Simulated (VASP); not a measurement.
The system is InGa3N4.

```
In Ga N
1.0
    -1.63843    2.83784    0.00000
    -4.91528   -2.83784    0.00000
     3.27685    0.00000    5.33552
In Ga N
1 3 4
Direct
  0.24954 0.91621 0.49908
  0.74954 0.41621 0.49908
  0.49954 0.83288 0.99908
  0.99954 0.33288 0.99908
  0.93796 0.60462 0.87592
  0.43796 0.10462 0.87592
  0.18796 0.52129 0.37592
  0.68796 0.02129 0.37592
```

The cell comes from a database or a generator and needn't be the stable form of this composition.

- Program: VASP 6.6.1
- Task: relaxation of cell and atoms
- Functional: PBEsol
- Potentials or basis: VASP PAW PBE potentials, release 64 (In_d, Ga_d, N)
- Cutoff: 600 eV
- k mesh: 4 × 2 × 4
- Occupations: gaussian, width 0.02 eV
- Spin: no spin polarisation

At the start: pressure 1.6 GPa; volume 12.40 Å³/atom.

Problem. Where does the relaxation end?

Solution. Over 16 steps the energy falls by 74.8 meV/atom and the volume is 12.32 Å³/atom (-0.6 %); space group Cm (No. 8, to 0.05 Å).

The path:
```
step  energy change (eV)  largest force (eV/Å)  pressure (GPa)  volume (Å³)
   1              0.0000                3.4608            1.64        99.23
   2             -0.5230                0.6194           -3.82       101.07
   3             -0.5537                0.3612           -3.19       100.70
   4             -0.5766                0.2195            2.36        97.35
   5             -0.5847                0.2665            0.40        98.46
   6             -0.5907                0.1511            0.10        98.57
   7             -0.5913                0.2314           -0.02        98.62
   8             -0.5958                0.1124           -0.08        98.67
   9             -0.5974                0.0899           -0.17        98.72
  10             -0.5981                0.0446            0.16        98.51
  11             -0.5981                0.0429            0.15        98.53
  12             -0.5983                0.0287           -0.07        98.64
  13             -0.5983                0.0271           -0.05        98.64
  14             -0.5984                0.0127           -0.03        98.61
  15             -0.5984                0.0151            0.00        98.60
  16             -0.5984                0.0069            0.00        98.59
```

Final structure:
```
In Ga N
1.0
    -1.63337    2.82908    0.00000
    -4.90811   -2.83370   -0.01327
     3.28152    0.00854    5.33211
In Ga N
1 3 4
Cartesian
  -3.2777 -1.8924 2.6566
  -1.6137 0.9544 2.6442
  -1.6302 -0.9412 5.2789
  -1.6336 -0.9431 0.0411
  -1.6110 0.9559 4.6481
  1.6309 0.9416 4.7951
  -1.5387 -0.8884 1.9958
  -0.0897 1.8342 1.8850
```

Caveat: the k mesh is coarse (spacing up to 0.63 Å⁻¹), so the values aren't converged; the PAW data sets were made with another functional, which shifts forces and pressure a little.

Cost: the PBEsol cell relaxation behind this (8 atoms in its input) took 9.2 min (wall time) on 2 MPI ranks of Intel Xeon Platinum 8488C (Sapphire Rapids). The command was `mpirun -np 2 vasp_std > vasp.out`. The host was shared with other jobs, which can slow a run.
